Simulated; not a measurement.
**Compounds of Mn: energies of formation from the elements**

All-electron LAPW under PBE, scalar-relativistic, energies extrapolated to zero smearing, at cells relaxed on PAW files: MnHg (P4/mmm), a = 3.33 Å, b = 3.33 Å, c = 3.30 Å, α = 90.00°, β = 90.00°, γ = 90.00°, 3.9 μB a cell; MnHg (Pm-3m), a = 3.32 Å, b = 3.32 Å, c = 3.32 Å, α = 90.00°, β = 90.00°, γ = 90.00°, 3.9 μB a cell; MnAu (P4/mmm), a = 3.20 Å, b = 3.20 Å, c = 3.25 Å, α = 90.00°, β = 90.00°, γ = 90.00°, 4.1 μB a cell; MnPt (P4/mmm), a = 2.94 Å, b = 2.94 Å, c = 3.49 Å, α = 90.00°, β = 90.00°, γ = 90.00°, 4.4 μB a cell.

The elements are taken as Au fcc, Hg alpha-Hg, Mn AFM fct, Pt fcc, by the same method, without zero-point or thermal terms. The structures needn't be the ground states, and some are hypothetical. Spin–orbit coupling is left out, and cells without a listed moment are non-magnetic or ran without spin. k spacings are 0.16 to 0.3 Å⁻¹, smearing 0.02 to 0.05 eV.

| compound | ΔE LAPW (eV/atom) | PAW − LAPW (meV/atom) | V (Å³/atom) | volume change by scalar relativity (%) |
| --- | --- | --- | --- | --- |
| MnHg (P4/mmm) | 0.327 | 0.4 | 18.35 | -10.4 |
| MnHg (Pm-3m) | 0.327 | 0.5 | 18.36 | ? |
| MnAu (P4/mmm) | -0.014 | 0.5 | 16.61 | ? |
| MnPt (P4/mmm) | -0.339 | 0.3 | 15.13 | -10.9 |

**Question.** Give the missing entry: row "MnHg (Pm-3m)", column "volume change by scalar relativity (%)".

**Answer.** -10.6.

**Question.** Fill in "volume change by scalar relativity (%)" for the row "MnAu (P4/mmm)".

**Answer.** -12.6.

Timing: 16 timed runs behind this (inputs of 2 atoms) needed 11 s to 18 min of wall time each (median 2.8 min), on one thread of various Intel Xeon processors. Launch command: `dft run input.yaml --threads 1 --pin off --max-ram 3072MiB --backend cpu --events-out ev --progress --plain --runs-dir out`. The hosts were shared, and the program was a development build.
